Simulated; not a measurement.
Input

```yaml
crystal:
  lattice:
    - [-1.3665268818, 1.3665268818, 1.3665268818]
    - [1.3665268818, -1.3665268818, 1.3665268818]
    - [1.3665268818, 1.3665268818, -1.3665268818]
  atoms:
    - { symbol: Co, position: [0.0, 0.0, 0.0], spin: 1.683, spin_axis: [0, 0, 1] }
hamiltonian:
  xc: lda
  pseudopotentials:
    kind: paw_fr
    paw:
      Co: "pseudopotentials/Co.paw"
basis:
  ecutwfc: 420
  fft_grid_basis: typed
kpoints:
  mp_grid: { grid: [16, 16, 16], shift: [0, 0, 0] }
magnetization:
  noncollinear: true
  spin_orbit: true
scf:
  occupations: { method: fermi_dirac, width: 0.05 }
output:
  write_density: true
  write_potential: true
  elf: true
  volumetric_format: npy
```

Terminal output

```
Warning: the record states the generating functional pbe (its physics header spells it `PBE`), which answers neither for hamiltonian.xc's functional nor for the lda family's — results may be inconsistent (PPs are generated against a specific XC)
Engine: dft, x86_64-unknown-linux-gnu
Pseudopotentials: kind: paw_fr
Pseudopotential: Co, paw_fr, valence charge 17, recommended cutoff 420 eV (normal) 
Functional definition: SPW92
  exchange = slater_x
  correlation = pw_c
Crystal: 1 atoms, lattice volume = 10.207 Å³
Basis set: ecut = 420 eV, 201 PW (Γ)
Bands: 26, of which v1, the nominal top of the filled ones, is band 17 counted from 1 (16 counted from 0)
Symmetry: 8 space group operations + 8 with time reversal
Magnetic group: BNS 139.537 (UNI 1197), of the structure as read, at distance tolerance 2.2e-5 Å
k-points: 349 of 4096 (time reversal used)
Projection manifold: j_resolved (fully-relativistic pseudo-atomic orbitals)
Non-local potential: Co, projectors of the file, l = 0: 3, l = 1: 4, l = 2: 6, l = 3: 2
PAW form: soft (Blöchl's): semilocal exchange-correlation on the pseudo side does not see the compensation charge
PAW frozen core: Co, regenerated for the run's functional, and the local potential with it (the file was generated under x = pbe(κ = 0.804, μ = 0.2195149727645171), c = pbe(β = 0.06672455060314922))
PAW one-centre angular grid: Co, 590 points (default); XC on 64 Gauss nodes
Initial density: superposition of atomic densities (chi_scale 0.1, normalization cell)
Starting moments: Σ|m| = 1.683 μB on 1 of 1 site
Initial wavefunctions: pseudopotential atomic-orbital guess
Functional: x = slater, c = lda
iter 1 solved again at ethr=1.59e-3 eV; its pass at ethr=3.10e-3 eV (dr2=2.71e-1 eV) is discarded
SCF iter   1: F=—  HF=-5062.862561 eV  |F-HF|=—  |Δ(HF+E_count)|=         —  Δρ=7.86e-2  dr2=2.75e-1  dr2_m=1.44e-1  ethr=1.59e-3  |M|=1.62e0 ∫|m|=1.64e0 μB  |m|>n=0.0e0 m-floor=0.0e0 τ_xc=0.0e0  β_m=1.00  ⟨swp⟩=1.3  Hψ=56157  notcnv=0
SCF iter   2: F=—  HF=-5062.805112 eV  |F-HF|=—  |Δ(HF+E_count)|=   5.74e-2  Δρ=1.59e-2  dr2=8.46e-3  dr2_m=3.62e-3  ethr=1.59e-3  |M|=1.60e0 ∫|m|=1.65e0 μB  |m|>n=0.0e0 m-floor=0.0e0 τ_xc=2.1e-20  β_m=1.00  ⟨swp⟩=2.2  Hψ=15491  notcnv=0  defer=4
SCF iter   3: F=—  HF=-5062.826721 eV  |F-HF|=—  |Δ(HF+E_count)|=   2.16e-2  Δρ=1.13e-2  dr2=3.31e-3  dr2_m=1.12e-3  ethr=4.98e-5  |M|=1.61e0 ∫|m|=1.67e0 μB  |m|>n=0.0e0 m-floor=0.0e0 τ_xc=3.3e-20  β_m=1.00  ⟨swp⟩=2.0  Hψ=17408  notcnv=0  defer=629
SCF iter   4: F=—  HF=-5062.842672 eV  |F-HF|=—  |Δ(HF+E_count)|=   1.60e-2  Δρ=5.39e-3  dr2=1.57e-3  dr2_m=1.01e-4  ethr=1.95e-5  |M|=1.61e0 ∫|m|=1.68e0 μB  |m|>n=0.0e0 m-floor=0.0e0 τ_xc=4.1e-20  β_m=1.00  ⟨swp⟩=2.0  Hψ=16562  notcnv=0  defer=639
SCF iter   5: F=—  HF=-5062.854580 eV  |F-HF|=—  |Δ(HF+E_count)|=   1.19e-2  Δρ=3.38e-3  dr2=3.02e-4  dr2_m=2.70e-4  ethr=9.24e-6  |M|=1.62e0 ∫|m|=1.69e0 μB  |m|>n=0.0e0 m-floor=0.0e0 τ_xc=4.9e-20  β_m=1.00  ⟨swp⟩=2.6  Hψ=13340  notcnv=0  defer=639
SCF iter   6: F=—  HF=-5062.860660 eV  |F-HF|=—  |Δ(HF+E_count)|=   6.08e-3  Δρ=2.53e-3  dr2=8.15e-5  dr2_m=1.51e-4  ethr=1.77e-6  |M|=1.63e0 ∫|m|=1.70e0 μB  |m|>n=0.0e0 m-floor=0.0e0 τ_xc=5.2e-20  β_m=1.00  ⟨swp⟩=2.1  Hψ=10168  notcnv=0  defer=639
SCF iter   7: F=—  HF=-5062.864186 eV  |F-HF|=—  |Δ(HF+E_count)|=   3.53e-3  Δρ=2.03e-3  dr2=1.35e-5  dr2_m=9.77e-5  ethr=4.80e-7  |M|=1.63e0 ∫|m|=1.70e0 μB  |m|>n=0.0e0 m-floor=0.0e0 τ_xc=6.0e-20  β_m=0.30  ⟨swp⟩=2.0  Hψ=14003  notcnv=0  defer=639
Mixer restart at iter 7: flushing history
spin-set hold released at iteration 7 (site moments contracting): the magnetisation degrees of freedom join the quasi-Newton model from the next iteration; the mixer history was flushed
SCF iter   8: F=—  HF=-5062.866533 eV  |F-HF|=—  |Δ(HF+E_count)|=   2.35e-3  Δρ=2.82e-3  dr2=2.41e-6  dr2_m=1.87e-4  ethr=7.93e-8  |M|=1.64e0 ∫|m|=1.71e0 μB  |m|>n=0.0e0 m-floor=0.0e0 τ_xc=6.4e-20  β_m=0.65  ⟨swp⟩=2.0  Hψ=14288  notcnv=0  defer=639
SCF iter   9: F=—  HF=-5062.869094 eV  |F-HF|=—  |Δ(HF+E_count)|=   2.56e-3  Δρ=2.30e-3  dr2=5.00e-5  dr2_m=1.23e-4  ethr=1.42e-8  |M|=1.65e0 ∫|m|=1.72e0 μB  |m|>n=0.0e0 m-floor=0.0e0 τ_xc=7.2e-20  β_m=0.82  ⟨swp⟩=3.0  Hψ=20399  notcnv=0  defer=639
SCF iter  10: F=—  HF=-5062.869291 eV  |F-HF|=—  |Δ(HF+E_count)|=   1.97e-4  Δρ=3.84e-3  dr2=7.85e-4  dr2_m=2.50e-5  ethr=1.42e-8  |M|=1.65e0 ∫|m|=1.73e0 μB  |m|>n=0.0e0 m-floor=0.0e0 τ_xc=7.0e-20  β_m=0.57  ⟨swp⟩=3.0  Hψ=20857  notcnv=0  defer=639  recentre
SCF iter  11: F=—  HF=-5062.869112 eV  |F-HF|=—  |Δ(HF+E_count)|=   1.79e-4  Δρ=1.37e-4  dr2=4.78e-7  dr2_m=4.37e-7  ethr=1.42e-8  |M|=1.65e0 ∫|m|=1.73e0 μB  |m|>n=0.0e0 m-floor=0.0e0 τ_xc=7.3e-20  β_m=0.79  ⟨swp⟩=3.0  Hψ=18297  notcnv=0  defer=664
iter 12 met the thresholds in force, and the SCF goes on: an eigenvalue changes by 1.29 meV, over its tolerance of 0.50 meV (output.eigenvalues, Limitations)
SCF iter  12: F=-5062.869112 eV  HF=-5062.869112 eV  |F-HF|=4.65e-8  |Δ(HF+E_count)|=   8.44e-8  Δρ=3.61e-5  dr2=6.97e-8  dr2_m=1.65e-8  ethr=5.88e-10  |M|=1.65e0 ∫|m|=1.73e0 μB  |m|>n=0.0e0 m-floor=0.0e0 τ_xc=7.3e-20  β_m=0.89  ⟨swp⟩=5.5  Hψ=33671  notcnv=0
SCF iter  13: F=-5062.869112 eV  HF=-5062.869112 eV  |F-HF|=8.82e-10  |Δ(HF+E_count)|=  9.09e-13  Δρ=4.09e-6  dr2=8.88e-10  dr2_m=6.27e-11  ethr=4.10e-10  |M|=1.65e0 ∫|m|=1.73e0 μB  |m|>n=0.0e0 m-floor=0.0e0 τ_xc=7.7e-20  ⟨swp⟩=1.0  Hψ=22339  notcnv=0
SCF 1 converged in 13 iterations: F = -5062.869112 eV  dr2 = 8.88e-10
SCF converged after 13 iterations
an eigenvalue changed by more than its tolerance at an iteration that met the thresholds in force, so the SCF went on 1 time: the last check found none over its tolerance
Magnetization: |M| = 1.6490 μB,  M = (-0.0000, +0.0000, +1.6490) μB
Absolute magnetization: 1.7263 μB (∫|m|, with the PAW one-centre terms)
  site 0: m = (+0.0000, +0.0000, +1.6817) μB, |m| = 1.6817 μB  (R = 0.98 Å)
Free energy (F): -5062.869112 eV
Harris-Foulkes:  -5062.869112 eV  (|F-HF|=8.82e-10)
Internal energy: -5062.856709 eV  (E = F + TS)
E sigma→0 (E₀):  -5062.862911 eV
Entropy (-TS):   -0.012403 eV (-12.403 meV/atom)
Fermi energy:    19.963461 eV
--- Per-component energies (eV) ---
  E_band       = -224.625669
  E_kinetic    = 455.432027
  E_local      = -2748.445470  (includes V_loc(G=0)·N_el)
  E_nonlocal   = 459.650626
  E_hartree    = 1151.767982
  E_xc         = -158.213363
  E_vxc        = -205.403567  (∫ρ·V_xc dr)
  E_paw        = -1452.820612  (= ΣΔE_a)
  E_vpaw       = -489.397334  (= ΣTr[D̂ρ^β])
  E_aug_tail   = 0.000035  (compensation charges beyond the density's cutoff)
  E_ewald      = -2770.648214
  E_core_change = 0.420281  (= ΣΔE_core)
  E_smearing   = -0.012403  (= −TS)
  E_closure    = -0.000000  (closes the sum)
  Σ components = -5062.869112   (vs F -5062.869112, Δ=0.00e0)
--- Band table (eV; the first three rows and the last of 349) ---
  k-point 0: bands = ["-75.6013", "-73.6318", "-39.9389", "-39.4817", "-38.4081", "-37.2883", "-36.8367", "-36.4904", "10.2176", "10.4431", "16.8511", "16.8846", "16.9250", "18.2228", "18.2829", "18.3650", "18.4067", "18.4240", "20.1826", "20.1840", "45.7147", "45.7149", "45.7151", "45.7821", "45.7822", "45.7825"]
  k-point 1: bands = ["-75.5983", "-73.6286", "-39.9464", "-39.4874", "-38.4165", "-37.2964", "-36.8428", "-36.4994", "10.3903", "10.6169", "16.8326", "16.8812", "16.9881", "18.1908", "18.2883", "18.3576", "18.3669", "18.4919", "20.1271", "20.1883", "44.6245", "44.8000", "45.4776", "45.5756", "45.5981", "45.7095"]
  k-point 2: bands = ["-75.5895", "-73.6194", "-39.9680", "-39.5038", "-38.4399", "-37.3205", "-36.8602", "-36.5240", "10.8955", "11.1267", "16.7096", "16.8561", "17.2445", "18.0791", "18.2231", "18.3186", "18.3227", "18.7571", "20.0006", "20.2027", "42.1436", "42.4965", "44.6020", "44.7781", "45.3170", "45.5306"]
  k-point 348: bands = ["-75.4615", "-73.4845", "-40.2249", "-39.7736", "-38.7198", "-37.6099", "-37.1648", "-36.8238", "14.3198", "14.3204", "15.6098", "15.6105", "19.3747", "19.4166", "19.4614", "21.0652", "21.1120", "21.1557", "29.6078", "29.6838", "29.8664", "30.0490", "30.1248", "30.1829", "35.9288", "35.9290"]
```

Time and hardware: the run behind this needed 16 s on 2 threads of Intel Xeon 6975P-C (Granite Rapids). The host was shared with other jobs. The program was a development build.
